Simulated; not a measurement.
Two states of HI2O

```yaml
crystal:
  lattice:
    - [0.00456, 3.61521, 0.00784]
    - [7.19707, -1.79856, -0.01596]
    - [1.86973, -0.01229, -6.75069]
  atoms:
    - { symbol: H, position: [0.99914, 0.99258, 0.70577] }
    - { symbol: H, position: [0.98232, 0.00324, 0.28882] }
    - { symbol: I, position: [0.17389, 0.26698, 0.93289] }
    - { symbol: I, position: [0.87127, 0.75165, 0.07051] }
    - { symbol: I, position: [0.13733, 0.31533, 0.41447] }
    - { symbol: I, position: [0.81968, 0.69720, 0.57938] }
    - { symbol: O, position: [0.50613, 0.99471, 0.69979] }
    - { symbol: O, position: [0.51136, 0.99522, 0.28542] }
```

The numbers come from plane-wave PAW DFT: PBE, 420 eV, 5×3×3 (shifted by 0.5, 0, 0 steps) k points, fermi-dirac occupations (width 0.1 eV). Nothing was relaxed.

State A: O7 up, O8 up (collinear spin). State B: no moments (no spin polarisation).

Task: Which state is lower, and how do they differ?

Result: State A is lower by 28.2 meV an atom at zero smearing; in free energy at this smearing B lies +22.9 meV an atom from A.

```csv
state,free energy (meV/atom),largest moment in a small sphere (μB),net moment (μB/cell),gap on mesh (eV),pressure (GPa),largest force (eV/Å)
A,0.0,0.79,3.01,metal,-4.1,1.65
B,22.9,0.00,0.00,metal,-5.4,1.79
```

Origin: a known structure type with other elements, at an estimated volume, so it need not be a known compound. Caveats: the k mesh is coarse if the cell is a metal; atoms or cell far from equilibrium.

Of two timed runs behind this (inputs of 8 atoms), the shorter took 60 s of wall time and the longer 74 s, on one thread (processor not recorded). The program was a development build.
